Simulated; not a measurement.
# Step by step: SbRh, relaxation of cell and atoms

The calculation used DFT, PBE, PAW with the program's default frozen-core files, scalar-relativistic.

Command: `dft run input.yaml --threads 1 --pin off --max-ram 2048MiB --backend cpu --events-out ev --progress --plain --runs-dir out` The run took about 7.9 s on 1 thread of a shared machine.

```yaml
crystal:
  lattice:
    - [0.0, 3.1121022682, 3.1121022682]
    - [3.1121022682, 0.0, 3.1121022682]
    - [3.1121022682, 3.1121022682, 0.0]
  atoms:
    - { symbol: Rh, position: [0.0, 0.0, 0.0] }
    - { symbol: Sb, position: [0.25, 0.25, 0.25] }
kpoints:
  mp_grid: { grid: [11, 11, 11] }
scf:
  occupations: { method: fermi_dirac, width: 0.08 }
hamiltonian:
  xc: pbe
  pseudopotentials: { kind: paw }
output:
  forces: true
  stress: true
relax:
  f_tol: 0.005
  max_steps: 80
  cell: {}
```

No spin–orbit coupling, which matters for the heavy atoms here.

The cell is built from the zincblende type as a first guess.

The cutoff is 420 eV; energies and pressures of the walk include the program's estimate of the Pulay term.

Each frame lists the cell vectors (Å), then Cartesian positions (Å); symmetry keeps all forces zero. Free energies count from the first step, -12887.0783 eV.

The walk took 5 evaluations in all; steps that aren't listed are left out.

Step 1: E = 0.0 meV, P = -9.48 GPa

```
cell 0.0000 3.1121 3.1121 3.1121 0.0000 3.1121 3.1121 3.1121 0.0000
Rh    0.0000    0.0000    0.0000
Sb    1.5561    1.5561    1.5561
```

Step 2:

```
cell 0.0000 2.9604 2.9604 2.9604 0.0000 2.9604 2.9604 2.9604 0.0000
Rh    0.0000    0.0000    0.0000
Sb    1.4802    1.4802    1.4802
```

Step 3: E = -308.8 meV, P = 0.29 GPa

```
cell 0.0000 2.9490 2.9490 2.9490 0.0000 2.9490 2.9490 2.9490 0.0000
Rh    0.0000    0.0000    0.0000
Sb    1.4745    1.4745    1.4745
```

Give the energy, pressure of step 2.

E = -307.8 meV, P = -0.73 GPa
```
Rh    0.0000    0.0000    0.0000
Sb    1.4802    1.4802    1.4802
```

How does the relaxation end?

It converges, with a = 5.904 Å, b = 5.904 Å, c = 5.904 Å, α = 90.00°, β = 90.00°, γ = 90.00° (conventional cell, space group F-43m). The last solve (on a basis chosen afresh for the final cell, so its energy is not quite comparable) gives E = -305.9 meV, P = 0.01 GPa:
```
cell 0.0000 2.9522 2.9522 2.9522 0.0000 2.9522 2.9522 2.9522 0.0000
Rh    0.0000    0.0000    0.0000
Sb    1.4761    1.4761    1.4761
```
